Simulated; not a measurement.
# Zr3Si (antiAuCu3): other levels of theory at one geometry

One table from this session's results is given with a row withheld; the runs are named, their logs left out.

Program: an electronic-structure code. Level of theory: DFT at several levels, plane waves, PAW. These are calculated values, not measurements.

2 further runs of the same task are left out: 1 for a known fault of the program, 1 that didn't finish. Runs told in other sessions of the task aren't counted.

### The structure to begin with

It takes space group Pm-3m (No. 221, cubic). Conventional cell: a = 4.308 Å, b = 4.308 Å, c = 4.308 Å, α = 90.00°, β = 90.00°, γ = 90.00°. Around Zr (site symmetry 4/mmm) lie 8 Zr at 3.05 Å and 4 Si at 3.05 Å. Si (site symmetry m-3m) has 12 Zr at 3.05 Å in its first shell of neighbours.

As a file:

```cif
data_structure
_symmetry_space_group_name_H-M 'P 1'
_symmetry_Int_Tables_number 1
_cell_length_a 4.3083
_cell_length_b 4.3083
_cell_length_c 4.3083
_cell_angle_alpha 90.000
_cell_angle_beta 90.000
_cell_angle_gamma 90.000
_cell_volume 79.97
loop_
_atom_site_label
_atom_site_type_symbol
_atom_site_fract_x
_atom_site_fract_y
_atom_site_fract_z
_atom_site_occupancy
Zr1 Zr 0.00000 0.50000 0.50000 1
Zr2 Zr 0.50000 0.50000 0.00000 1
Zr3 Zr 0.50000 0.00000 0.50000 1
Si1 Si 0.00000 0.00000 0.00000 1
```

An earlier run at PBE left this cell at 19.992 Å³/atom and 0.00 GPa (8×8×8 mesh), metallic.

Levels to run: PBE+SOC; r²SCAN; PBEsol; LDA. Hardware: 2 threads of Intel Xeon Platinum 8488C (Sapphire Rapids), shared host.

Set-up of the first run:

Input file input.yaml:

```yaml
crystal:
  lattice:
    - [4.3082686465, 0.0, 0.0]
    - [0.0, 4.3082686465, 0.0]
    - [0.0, 0.0, 4.3082686465]
  atoms:
    - { symbol: Zr, position: [0.0, 0.5, 0.5] }
    - { symbol: Zr, position: [0.5, 0.5, 0.0] }
    - { symbol: Zr, position: [0.5, 0.0, 0.5] }
    - { symbol: Si, position: [0.0, 0.0, 0.0] }
basis:
  ecutwfc: 420
  ecutrho_ratio: 4
kpoints:
  mp_grid: { grid: [8, 8, 8] }
hamiltonian:
  xc: pbe
scf:
  occupations: { method: gaussian, width: 0.05 }
output:
  forces: true
  stress: true
  eigenvalues: true
  populations: true
  dos: { projected: true, de: 0.02 }
  write_density: true
  write_potential: true
  elf: true
  volumetric_format: npy
magnetization:
  noncollinear: true
  spin_orbit: true
```

The run is started by

```sh
$ dft run input.yaml --threads 2 --pin off --max-ram 2662MiB --backend cpu --events-out ev --progress --plain --runs-dir out
```

Steps of the session up to this table: PBE+SOC; r²SCAN; PBEsol; LDA.

One table of the session follows, with a row left open; its other results are not shown here.

```
  level  pressure (GPa)
    PBE             0.0
    LDA            -6.8
 PBEsol               ?
PBE+SOC             0.0
 r²SCAN            -0.3
```

Q: Estimate the row for PBEsol from the others.

The run gave: pressure (GPa): -4.0. In the column «pressure (GPa)» it lies between LDA (-6.8) and r²SCAN (-0.3).

The pressure runs from -6.8 GPa (LDA) to 0.0 GPa (PBE+SOC); a negative pressure means that level wants a smaller cell, a positive one a larger cell. Total energies of different levels have different zeros and can't be compared.

Wall-clock times with 4 atoms in the input: LDA single point, 1.4 s; PBEsol single point, 1.5 s; r2SCAN single point, 3.4 s; PBE single point with spin-orbit coupling, 11 s; PBE single point, 14 s. They ran on 2 threads of Intel Xeon Platinum 8488C (Sapphire Rapids). This isn't a like-for-like benchmark. The machines were shared, so the times are rough. The program was a development build.
